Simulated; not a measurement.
# 5 guesses for AsSe₃ and where they end

These are results of DFT PBE, scalar-relativistic, plane waves, PAW, not measurements. All cells share a 420 eV cutoff and Γ-centred k meshes spaced about 0.3 Å⁻¹ or finer (0.25 for metals, 2π included). No spin polarisation in the final relaxations.

Each guess was relaxed in cell and atoms at zero pressure, within the symmetry of its start. All energies are static (0 K, no zero-point motion). Coordination counts Se atoms around As (those within 1.25 times the shortest such distance or 1.15 times the sum of covalent radii; a plus sign parts nearer from farther groups).

| guess | made from | start group | V start (Å³/atom) | end group | V end (Å³/atom) | coordination at the end | gap on mesh (eV) | E over the lowest end (meV/atom) |
| --- | --- | --- | --- | --- | --- | --- | --- | --- |
| 1 | Ag3O type | P-31m | 23.6 | P-31m | 29.3 | As 6 | 0 | 121 |
| 2 | Sb3Au type | Im-3m | 27.6 | Im-3m | 22.3 | As 6 | 0 | 144 |
| 3 | a cell proposed by chemical analogy | R-3m | 25.9 | R-3m | 25.6 | As 6 | 0.41 | 0 |
| 4 | a cell proposed by chemical analogy | P-3 | 25.9 | P-3 | 31.3 | As 3 | 0.37 | 75 |
| 5 | a cell proposed by chemical analogy | P2_1/m | 25.9 | ? | ? | ? | ? | ? |

Guess 5 as it starts:

```xyz
8
Lattice="5.5000 0.0000 0.0000 0.0000 3.9000 0.0000 -1.2726 0.0000 9.6666" Properties=species:S:1:pos:R:3 pbc="T T T"
As    3.4947    2.9250    3.3253
As    0.7327    0.9750    6.3413
Se    2.2866    0.9750    1.6820
Se    4.6689    0.9750    1.6337
Se    3.4860    0.9750    5.3553
Se    1.9408    2.9250    7.9846
Se   -0.4416    2.9250    8.0329
Se    0.7414    2.9250    4.3113
```

Q: Predict the end of this guess and its energy over the lowest end.

A: It ends in space group P2_1/m (No. 11), with a = 5.891 Å, b = 3.888 Å, c = 10.945 Å, β = 96.5°, 31.1 Å³/atom and no gap. It lies 55 meV/atom over the lowest end, above guess 3 and below guess 4. Counting Se atoms around As, this end has As 1+4 and the lowest (guess 3) has As 6. This end holds Se–Se pairs (shortest 2.40 Å); in the lowest (guess 3) the shortest Se–Se distance is 2.68 Å, near bonding range too.

```xyz
8
Lattice="5.8910 0.0000 0.0000 0.0000 3.8880 0.0000 -1.2389 0.0000 10.8743" Properties=species:S:1:pos:R:3 pbc="T T T"
As    3.1405    0.9720    6.7620
As    1.5117    2.9160    4.1123
Se    2.3952    2.9160    8.5421
Se    4.3257    2.9160    9.9615
Se    3.7794    2.9160    4.8887
Se    2.2569    0.9720    2.3322
Se    0.3264    0.9720    0.9128
Se    0.8728    0.9720    5.9856
```

Formation energies are uncorrected and refer to the elements' standard structures at the same level.

Q: Is the lowest end bound against the elements?

A: Too close to call: its formation energy is −0.008 eV/atom. The formation energy is too near zero to say whether this cell lies below the elements.

Weakly bound directions are ill-defined at this level, which has no dispersion term (R-3m, P2_1/m, P-3), and this can change margins and order among such cells. Kohn–Sham gaps at this level usually fall short of measured ones. In Im-3m an odd number of electrons in the primitive cell allows no gap without spin; a larger cell or a magnetic state could open one. A magnetic state wasn't ruled out in cells without spin, among them Im-3m. The reference forms of As and Se are held partly by dispersion forces, which this level lacks. With atoms moved at random, P-3 came back. Without a clear test, and held by symmetry: R-3m, P2_1/m, P-31m and Im-3m. A lower structure may well exist outside this small set. Some types were kept out of the candidates beforehand, so the set may lack a known form.

Sixfold coordination of As does not by itself set the energy: it occurs in the lowest end, R-3m, and in the two highest, P-31m and Im-3m. Nor does a gap order the set, since gapless P2_1/m lies below gapped P-3.

Arsenic selenides normally have pyramidal, three-coordinate As with a stereochemically active lone pair and two-coordinate Se. Trivalent As at this composition needs Se–Se bonds to balance its charge. P-3 matches the expected As coordination, yet lies 75 meV/atom above R-3m, where the shortest Se–Se contact, 2.68 Å, is well beyond a normal single bond. This suggests electron-rich, multicentre bonding in place of localised pairs, which a semilocal functional probably favours too strongly. The preference for six-coordinate As is therefore weak evidence against the usual bonding pattern.

The near-zero formation energy concerns only decomposition into the elements; the more demanding test, against As₂Se₃ plus Se, is not made here.

Time and hardware: 10 of the runs behind this (PBE cell relaxation; inputs of 4 to 8 atoms) took 16 s to 14 min of wall time each (median 2.3 min), on one thread of Intel Xeon Platinum 8375C (Ice Lake). Launch command: `dft run input.yaml --threads 1 --pin off --max-ram 2560MiB --backend cpu --events-out ev --progress --plain --runs-dir out`. The hosts were shared with other jobs. The program was a development build.
